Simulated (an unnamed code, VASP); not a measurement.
Given: the input of a run of the unnamed code on BAs.

The input input:

```
crystal:
  lattice:
    - [2.93437, 0.0, 0.0]
    - [0.0, 2.93437, 0.0]
    - [0.0, 0.0, 2.93437]
  atoms:
    - { symbol: B, position: [0.5, 0.5, 0.5] }
    - { symbol: As, position: [0.0, 0.0, 0.0] }
hamiltonian:
  xc: r2scan50
  pseudopotentials: { kind: paw }
kpoints:
  mp_grid: { grid: [5, 5, 5] }
scf:
  occupations: { method: fermi_dirac, width: 0.05 }
output:
  forces: true
  stress: true
  eigenvalues: true
```

**Question.** Set up the same calculation for VASP 6.6.1. Potentials there: VASP PAW PBE potentials, release 64 (B, As).

**Answer.** As run (the cutoff follows the program's own potentials):

File POSCAR:

```
BAs
1.0
    2.9343700000      0.0000000000      0.0000000000
    0.0000000000      2.9343700000      0.0000000000
    0.0000000000      0.0000000000      2.9343700000
B As
1 1
Direct
    0.5000000000      0.5000000000      0.5000000000
    0.0000000000      0.0000000000      0.0000000000
```

INCAR.step1

```
SYSTEM = BAs
PREC = Accurate
ENCUT = 520
EDIFF = 1E-5
ISMEAR = -1
SIGMA = 0.05
LREAL = .FALSE.
LASPH = .TRUE.
NELM = 80
ALGO = Normal
ISIF = 2
LWAVE = .TRUE.
LCHARG = .FALSE.
NBANDS = 11
GGA = PE
```

The input INCAR.step2:

```
SYSTEM = BAs
PREC = Accurate
ENCUT = 520
EDIFF = 1E-7
ISMEAR = -1
SIGMA = 0.05
LREAL = .FALSE.
LASPH = .TRUE.
NELM = 80
ALGO = Normal
ISIF = 2
LWAVE = .FALSE.
LCHARG = .FALSE.
METAGGA = R2SCAN
LHFCALC = .TRUE.
AEXX = 0.5
LMIXTAU = .TRUE.
PRECFOCK = Normal
NBANDS = 11
ISTART = 1
```

The input KPOINTS:

```
regular mesh
0
G
  5 5 5
  0 0 0
```

Potentials or basis: VASP PAW PBE potentials, release 64 (B, As).

The run is started by

```bash
$ cat potpaw_PBE.64/B/POTCAR potpaw_PBE.64/As/POTCAR > POTCAR
$ cp INCAR.step1 INCAR
$ mpirun -np 1 vasp_std > vasp.out
$ cp INCAR.step2 INCAR
$ mpirun -np 1 vasp_std > vasp.out
```

Both were run:

|  | VASP | unnamed code | unnamed code less VASP |
| --- | --- | --- | --- |
| gap on the k mesh at the Fermi level (eV) | none | none | - |
| pressure (GPa) | -12.2 | -11.1 | +1.14 |

A gap of «none» marks a metal or a gap that the smearing closes. The two sets of potentials don't hold the same shells in valence.

Caveats: the k mesh is coarse (spacing up to 0.43 Å⁻¹), so the values aren't converged, least of all with exact exchange; the PAW data sets were made with another functional, which shifts forces and pressure a little (VASP); the PAW data sets come from PBE, with cores solved anew for the run's functional, which leaves a small shift of forces and pressure (unnamed code); the thresholds are loose for stress (unnamed code).

Time and hardware:

|  | unnamed code | VASP |
| --- | --- | --- |
| wall time | 22 s | not given |
| run on | 2 threads | 1 core |
| processor | AMD EPYC 7R13 (Zen 3) | Intel Xeon 6975P-C (Granite Rapids) |
| GPUs | 1 NVIDIA H100 GPU | none |
| launch command | not recorded | `mpirun -np 1 vasp_std > vasp.out` |

Each time is that of a single run on a shared host, so it is rough. A run may also have computed things that aren't shown. The unnamed code was a development build. These times show the scale of the cost.
